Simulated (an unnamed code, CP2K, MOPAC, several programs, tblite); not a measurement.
Energy against volume for an ordered 4-atom cell of Ca2TeS on the rocksalt lattice (R-3m), at fixed shape and fractional coordinates, computed by several methods (PBE and r2SCAN, where shown, with plane waves in the unnamed code); the cell shown is that of r2SCAN. With free coordinates or axes held, a curve is too stiff, and on another method's shape its minimum isn't the method's own volume. Space group R-3m (No. 166), trigonal; a = 4.257 Å, c = 21.042 Å in the conventional setting, 27.52 Å³ an atom. S has 6 Ca at 2.92 Å; Te has 6 Ca at 3.12 Å; Ca has 3 S at 2.92 Å and 3 Te at 3.12 Å. The structure was generated, not taken from experiment, and needn't be the ground state; spin polarisation is off. Energies count from each curve's lowest point; fits are third-order Birch-Murnaghan.

```cif
data_structure
_symmetry_space_group_name_H-M 'P 1'
_symmetry_Int_Tables_number 1
_cell_length_a 7.4320
_cell_length_b 7.4320
_cell_length_c 7.4320
_cell_angle_alpha 33.283
_cell_angle_beta 33.283
_cell_angle_gamma 33.283
_cell_volume 110.07
loop_
_atom_site_label
_atom_site_type_symbol
_atom_site_fract_x
_atom_site_fract_y
_atom_site_fract_z
_atom_site_occupancy
S1 S 0.00000 0.00000 0.00000 1
Te1 Te 0.50000 0.50000 0.50000 1
Ca1 Ca 0.25833 0.25833 0.25833 1
Ca2 Ca 0.74167 0.74167 0.74167 1
```

PM7 (MOPAC), on the shape of the cell shown, as a cluster of 108 atoms at the zone centre:

| V (Å³/atom) | E (meV/atom) |
| --- | --- |
| 24.215 | 0.00 |
| 25.866 | 35.10 |
| 27.517 | 125.11 |
| 29.168 | 290.89 |
| 30.819 | 499.52 |

The lowest point is an end point, so the minimum isn't bracketed.

PBE/SZV (CP2K), on the shape of the cell shown:

| V (Å³/atom) | E (meV/atom) |
| --- | --- |
| 24.215 | 304.11 |
| 25.866 | 161.57 |
| 27.517 | 72.57 |
| 29.168 | 22.27 |
| 30.819 | 0.00 |

The lowest point is an end point, so the minimum isn't bracketed.

r2SCAN, on the shape of its own relaxed cell:

| V (Å³/atom) | E (meV/atom) |
| --- | --- |
| 25.866 | 16.78 |
| 26.691 | 3.96 |
| 27.517 | 0.00 |
| 28.342 | 3.63 |
| 29.168 | 13.77 |

V₀ = 27.51 Å³ an atom and B₀ = 49 GPa.

light PBE (260 eV, its own mesh), on the shape of the cell shown:
```csv
V (Å³/atom),E (meV/atom)
25.315,34.73
26.416,9.71
27.517,0.00
28.617,3.18
29.718,20.44
30.819,40.44
```
The points scatter about a smooth fit, as a low cutoff and a light mesh can make them, so no fit is quoted.

GFN2-xTB (tblite), on the shape of the cell shown, as a cluster of 108 atoms at the zone centre:
```
V (Å³/atom)  E (meV/atom)
     24.215        126.57
     25.866         79.74
     27.517         60.76
     29.168          0.00
     30.819         14.34
```
This method gives a far smaller gap than DFT in a full basis, or none.
The points scatter about a smooth fit, so no fit is quoted.

No spin-orbit coupling is included; it can move band edges with weight on the heavy atoms by tenths of an eV.

Wall times, where recorded: PBE single point in the unnamed code (6 runs, 4 atoms), 0.6 to 0.84 s each on 2 threads; r2SCAN single point in the unnamed code (5 runs, 4 atoms), 6.2 to 6.6 s each on 2 threads. They ran on Arm Neoverse V2. Each time covers all that its run computed. The hosts were shared, so the times are rough. The unnamed code was a development build.
